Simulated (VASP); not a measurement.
Set up this calculation in VASP 6.6.1, as the native input.

- Task: single point
- Functional: PBE
- Potentials or basis: VASP PAW PBE potentials, release 64 (Be, Se)
- Cutoff: 520 eV
- k mesh: 12 × 12 × 4
- Occupations: fermi-dirac, width 0.02 eV
- Spin: no spin polarisation
- Dipole correction: no
- Further INCAR settings: ALGO = Fast; EDIFF = 1e-06; NBANDS = 16

The structure of BeSe lies in POSCAR:

```
BeSe
1.0
    3.8746253628      0.0000000000      0.0000000000
   -1.9373126814      3.3555239943      0.0000000000
    0.0000000000      0.0000000000      6.6614893557
Be Se
2 2
Direct
    0.3333333333      0.6666666667      0.2500000000
    0.6666666667      0.3333333333      0.7500000000
    0.6666666667      0.3333333333      0.2500000000
    0.3333333333      0.6666666667      0.7500000000
```

The cell was built by a generator and needn't be a form met in nature.

The cell isn't the ideal one: epitaxial_xy strain +5.6%.

These files were run (other wordings do the same):

INCAR

```
PREC = Accurate
ENCUT = 520
EDIFF = 1E-6
ISMEAR = -1
SIGMA = 0.02
LREAL = F
LASPH = T
NELM = 100
ALGO = Fast
ISIF = 2
LWAVE = F
LCHARG = F
GGA = PE
NBANDS = 16
```

KPOINTS

```
Automatic mesh
0
Gamma
  12 12 4
```

Potentials or basis: VASP PAW PBE potentials, release 64 (Be, Se).

Run with:

```bash
$ cat potpaw_PBE.64/Be/POTCAR potpaw_PBE.64/Se/POTCAR > POTCAR
$ mpirun -np 1 vasp_std > vasp.out
```

It gave:

```
Pressure               : -6.0 GPa
Band gap on the k mesh : 2.67 eV, indirect (least direct gap 2.71 eV)
```

Caveat: this functional lacks dispersion, which binds the layers, so the pressure and a relaxed spacing across them are unreliable.

Wall time 32 s on 1 thread of Intel(R) Xeon(R) 6975P-C (Granite Rapids) (shared host), peak memory 0.24 GiB.
